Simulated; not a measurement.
**Stability checks on a candidate for PdS2**

The cell was found from a structure generator's guess, not taken from experiment.

Theory: DFT PBE+D3(BJ), scalar-relativistic, plane waves, PAW. The final run on the 3-atom cell used 420 eV, a Γ-centred 15×15×10 mesh, 0.10 eV smearing and no spin polarisation.

```
Pd S
1.0
     3.58790    0.00000    0.00000
    -1.79395    3.10722    0.00000
     0.00000    0.00000    4.89803
Pd S
1 2
Direct
  0.00000 0.00000 0.50000
  0.66667 0.33333 0.79564
  0.66667 0.33333 0.20436
```

The zero of energy is the elements' standard structures at the same level; no fitted shifts are applied.

Question: These tests were run: energy against the elements; random kick, then relaxation without symmetry; phonons on a 2×2×2 q mesh. What do they show?

Answer:

| test | result |
| --- | --- |
| energy against the elements | −0.06 eV/atom |
| random kick, then relaxation without symmetry | returns |
| phonons on a 2×2×2 q mesh | imaginary modes down to 30i cm⁻¹ |

It fails one test: phonons on a 2×2×2 q mesh. So it isn't even a local minimum.

The kick test ran on a coarse mesh. The run for the phonons used a 16×16×10 k mesh and Fermi–Dirac smearing of 0.15 eV.

Wall-clock times, where recorded: PBE+D3(BJ) single point (3 atoms), 0.66 s; PBE+D3(BJ) cell relaxation (2 runs, 3 atoms), 10 to 22 s each; PBE+D3(BJ) phonon run, 11 min. They ran on one thread of AMD EPYC 9R45 (Zen 5). The times give a sense of scale, and aren't a controlled comparison. The hosts were shared, so the times are rough. The program was a development build.
